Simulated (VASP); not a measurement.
Write the native input for VASP 6.6.1 that does the following.

| Quantity | Value |
| --- | --- |
| Task | single point |
| Functional | r2SCAN |
| Potentials or basis | VASP PAW PBE potentials, release 64 (Y_sv, N) |
| Cutoff | 520 eV |
| k mesh | 8 × 8 × 8 |
| Occupations | gaussian, width 0.01 eV |
| Spin | no spin polarisation |
| Dipole correction | no |
| Further INCAR settings | ALGO = Normal; EDIFF = 1e-07; NBANDS = 15 |

YN:

```
Y N
1.0
     0.00000    2.63372    2.75487
     2.63372    0.00000    2.75487
     2.63372    2.63372    0.00000
Y N
1 1
Cartesian
  0.0000 0.0000 0.0000
  1.3169 1.3169 1.3774
```

The cell was built by a generator and needn't be a form met in nature.

The cell isn't the ideal one: uniaxial_z strain +4.6%.

One way to write it, as run:

POSCAR

```
YN
1.0
    0.0000000000      2.6337218772      2.7548730835
    2.6337218772      0.0000000000      2.7548730835
    2.6337218772      2.6337218772      0.0000000000
Y N
1 1
Direct
    0.0000000000      0.0000000000      0.0000000000
    0.2500000000      0.2500000000      0.2500000000
```

INCAR.step1

```
ALGO = Normal ; EDIFF = 1E-4
ENCUT = 520 ; GGA = PE
ISMEAR = 0 ; LASPH = T
LCHARG = F ; LREAL = F
LWAVE = T ; NBANDS = 15
NELM = 100 ; PREC = Accurate
SIGMA = 0.01
```

INCAR.step2

```
ALGO = Normal ; EDIFF = 1E-7
ENCUT = 520 ; ISIF = 2
ISMEAR = 0 ; ISTART = 1
LASPH = T ; LCHARG = T
LELF = T ; LMIXTAU = T
LREAL = F ; LVHAR = T
LWAVE = F ; METAGGA = R2SCAN
NBANDS = 15 ; NELM = 100
PREC = Accurate ; SIGMA = 0.01
```

KPOINTS

```
k-points
0
Gamma
  8 8 8
```

Potentials or basis: VASP PAW PBE potentials, release 64 (Y_sv, N).

The run is started by

```sh
$ cat potpaw_PBE.64/Y_sv/POTCAR potpaw_PBE.64/N/POTCAR > POTCAR
$ cp INCAR.step1 INCAR
$ mpirun -np 1 vasp_std > vasp.out
$ cp INCAR.step2 INCAR
$ mpirun -np 1 vasp_std > vasp.out
```

It gave:

| Property | Result |
| --- | --- |
| Pressure | -5.0 GPa |
| Band gap on the k mesh | 2.36 eV, indirect (least direct gap 2.45 eV) |

Caveat: the PAW data sets were made with another functional, which shifts forces and pressure a little.

It took 3.5 min on 1 thread of Intel(R) Xeon(R) Platinum 8488C (Sapphire Rapids), on a shared host, peak memory 0.2 GiB.
